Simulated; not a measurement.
input.yaml

```yaml
crystal:
  lattice:
    - [5.7399170374, 0.0, 0.0]
    - [-2.8699585187, 4.97091397, 0.0]
    - [0.0, 0.0, 9.4143983355]
  atoms:
    - { symbol: Cs, position: [0.3333333333, 0.6666666667, 0.25] }
    - { symbol: Cs, position: [0.6666666667, 0.3333333333, 0.75] }
hamiltonian:
  xc: revpbe
  pseudopotentials:
    kind: paw
    paw:
      Cs: "pseudopotentials/Cs.paw"
basis:
  ecutwfc: 420
  fft_grid_basis: typed
kpoints:
  mp_grid: { grid: [7, 7, 4], shift: [0, 0, 0] }
magnetization:
  spin_polarized: false
scf:
  occupations: { method: fermi_dirac, width: 0.1 }
  lower_state_search: "off"
output:
  stress: true
```

Terminal output

```
Engine: dft, x86_64-unknown-linux-gnu
Pseudopotentials: kind: paw
Pseudopotential: Cs, paw, valence charge 9, recommended cutoff 420 eV (normal) 
Functional definition: revPBE
  parameter kappa = 1.245
  parameter beta = 0.06672455060314922
  exchange = pbe_x(kappa = kappa, mu = beta*pi^2/3)
  correlation = pbe_c(beta = beta)
Crystal: 2 atoms, lattice volume = 268.618 Å³
Basis set: ecut = 420 eV, 5275 PW (Γ)
Bands: 13, of which v1, the nominal top of the filled ones, is band 9 counted from 1 (8 counted from 0)
Symmetry: 24 space group operations
Space group: P63/mmc (ITA 194), of the structure as read, at distance tolerance 6.5e-5 Å
k-points: 24 of 196
Non-local potential: Cs, projectors of the file, l = 0: 3, l = 1: 2, l = 2: 2, l = 3: 2
PAW form: soft (Blöchl's): semilocal exchange-correlation on the pseudo side does not see the compensation charge
PAW frozen core: Cs, regenerated for the run's functional, and the local potential with it (the file was generated under x = pbe(κ = 0.804, μ = 0.2195149727645171), c = pbe(β = 0.06672455060314922))
PAW one-centre angular grid: Cs, 194 points (default); XC on 64 Gauss nodes
Initial density: superposition of atomic densities (neutral atoms: chi_scale 0, normalization atom), corrected by the library's trained network
Initial wavefunctions: pseudopotential atomic-orbital guess
Functional: x = revpbe(κ = 1.245, μ = 0.2195149727645171), c = pbe(β = 0.06672455060314922)
SCF iter   1: F=—  HF=-11355.341437 eV  |F-HF|=—  |Δ(HF+E_count)|=         —  Δρ=8.06e-4  dr2=1.98e-3  ethr=1.77e-3  ⟨swp⟩=6.9  Hψ=2112  notcnv=0
SCF iter   2: F=—  HF=-11355.343153 eV  |F-HF|=—  |Δ(HF+E_count)|=   1.72e-3  Δρ=5.03e-4  dr2=1.12e-3  ethr=1.10e-5  ⟨swp⟩=2.3  Hψ=727  notcnv=0
SCF iter   3: F=—  HF=-11355.344478 eV  |F-HF|=—  |Δ(HF+E_count)|=   1.32e-3  Δρ=1.30e-4  dr2=2.08e-4  ethr=6.24e-6  ⟨swp⟩=3.0  Hψ=566  notcnv=0
SCF iter   4: F=—  HF=-11355.344569 eV  |F-HF|=—  |Δ(HF+E_count)|=   9.18e-5  Δρ=6.85e-5  dr2=4.25e-5  ethr=1.16e-6  ⟨swp⟩=1.8  Hψ=341  notcnv=0
SCF iter   5: F=—  HF=-11355.344620 eV  |F-HF|=—  |Δ(HF+E_count)|=   5.04e-5  Δρ=1.60e-5  dr2=1.54e-6  ethr=2.36e-7  ⟨swp⟩=2.0  Hψ=398  notcnv=0
SCF iter   6: F=—  HF=-11355.344622 eV  |F-HF|=—  |Δ(HF+E_count)|=   2.41e-6  Δρ=5.14e-6  dr2=1.94e-7  ethr=8.57e-9  ⟨swp⟩=2.4  Hψ=571  notcnv=0
SCF iter   7: F=-11355.344623 eV  HF=-11355.344622 eV  |F-HF|=1.15e-8  |Δ(HF+E_count)|=   2.77e-7  Δρ=1.93e-6  dr2=2.41e-8  ethr=5.56e-10  ⟨swp⟩=4.8  Hψ=1125  notcnv=0
SCF 1 converged in 7 iterations: F = -11355.344623 eV  dr2 = 2.41e-8
SCF converged after 7 iterations
Free energy (F): -11355.344623 eV
Harris-Foulkes:  -11355.344622 eV  (|F-HF|=1.15e-8)
Internal energy: -11355.264538 eV  (E = F + TS)
E sigma→0 (E₀):  -11355.304580 eV
Entropy (-TS):   -0.080084 eV (-40.042 meV/atom)
Fermi energy:    1.722950 eV
--- Per-component energies (eV) ---
  E_band       = -195.588672
  E_kinetic    = 281.367010
  E_local      = -844.379795  (includes V_loc(G=0)·N_el)
  E_nonlocal   = 59.548957
  E_hartree    = 298.674103
  E_xc         = -346.410212
  E_vxc        = -248.771964  (∫ρ·V_xc dr)
  E_paw        = -10146.195581  (= ΣΔE_a)
  E_vpaw       = -40.697823  (= ΣTr[D̂ρ^β])
  E_aug_tail   = -0.000003  (compensation charges beyond the density's cutoff)
  E_ewald      = -657.795304
  E_core_change = -0.073714  (= ΣΔE_core)
  E_smearing   = -0.080084  (= −TS)
  E_closure    = 0.000000  (closes the sum)
  Σ components = -11355.344623   (vs F -11355.344623, Δ=0.00e0)
--- Stress (GPa, compression-positive) ---
       -0.053328      -0.000000       0.000000
       -0.000000      -0.053328      -0.000000
        0.000000      -0.000000      -0.050453
  P = ⅓ Tr σ = -0.0524 GPa (-0.524 kbar)
```

Cost: the revPBE equation of state behind this (2 atoms in its input) took 1.4 s of wall time on 2 threads of Intel Xeon 6975P-C (Granite Rapids). The host was shared, so the time is rough. The program was a development build.
